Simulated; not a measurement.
**TiSeTe: the cell at several levels of theory**

Cell and atoms of a free-standing Janus 2H monolayer of TiSeTe are relaxed in turn with PBE, r2SCAN, PBEsol, LDA and HSE06. This is a trial cell built on a prototype, not taken from a measured structure, and it needn't be the compound's ground state.

Program: an electronic-structure code. PAW datasets, plane waves, zero pressure. The structure was generated, not taken from experiment, and needn't be the ground state; spin polarisation is off.

### 1 Starting point

In-plane lattice: a = 3.831 Å, b = 3.831 Å, γ = 120.0°; thickness between the outer nuclei 3.74 Å. Near Ti stand 3 Se at 2.90 Å and 3 Te at 2.90 Å; near Se stand 3 Ti at 2.90 Å; near Te stand 3 Ti at 2.90 Å.

As a file:

```
CELL_PARAMETERS angstrom
3.83121 0.00000 0.00000
-1.91561 3.31793 0.00000
0.00000 0.00000 18.00000
ATOMIC_POSITIONS crystal
Ti 0.33333 0.66667 0.50000
Se 0.66667 0.33333 0.60391
Te 0.66667 0.33333 0.39609
```
The sheet repeats along a and b alone.

### 2 Relaxing with PBE

input.yaml

```yaml
crystal:
  lattice:
    - [3.831214715, 0.0, 0.0]
    - [-1.9156073575, 3.3179292705, 0.0]
    - [0.0, 0.0, 18.0]
  atoms:
    - { symbol: Ti, position: [0.3333333333, 0.6666666667, 0.5] }
    - { symbol: Se, position: [0.6666666667, 0.3333333333, 0.6039087106] }
    - { symbol: Te, position: [0.6666666667, 0.3333333333, 0.3960912894] }
  periodic: [true, true, false]
kpoints:
  mp_grid: { grid: [12, 12, 1] }
hamiltonian:
  xc: pbe
scf:
  occupations: { method: fermi_dirac, width: 0.02 }
relax:
  f_tol: 0.005
  cell: {}
output:
  write_density: true
  write_potential: true
  elf: true
  volumetric_format: npy
```

Command:

```bash
dft run input.yaml --threads 4 --pin off --max-ram 5529MiB --backend cpu --events-out ev --progress --plain --runs-dir out
```

The runs that follow: Relaxation with r2SCAN; Relaxing with PBEsol; LDA: cell and atoms; Relaxation with HSE06.

Q: Predict the outcome of this session. Wanted: for each run, a; area; SCF geometries.

**Answer**, as computed:

| level | a (Å) | area (Å²/atom) | SCF geometries |
| --- | --- | --- | --- |
| PBE | 3.624 | 3.790 | 7 |
| r2SCAN | 3.632 | 3.808 | 5 |
| PBEsol | 3.547 | 3.632 | 5 |
| LDA | 3.506 | 3.548 | 5 |
| HSE06 | 3.621 | 3.786 | 5 |

In words: From the start to the first minimum the area moved by -10.5 %. The area runs from LDA (least) to r2SCAN (most), a spread of 7.3 %, or 3.6 % in length if all axes shared it alike. LDA's area lies 6.4 % below PBE's. The meshes differ: PBE 12×12×1, r2SCAN 12×12×1, PBEsol 12×12×1, LDA 12×12×1, HSE06 6×6×1.

Wall times with 3 atoms in the input: PBEsol relaxation, 6.8 s; LDA relaxation, 7.6 s; PBE relaxation, 12 s; r2SCAN relaxation, 18 s; HSE06 relaxation, 3 min. They ran on 4 threads of AMD EPYC 9R45 (Zen 5). Each time covers all that its run computed. The hosts were shared, so the times are rough. The program was a development build.
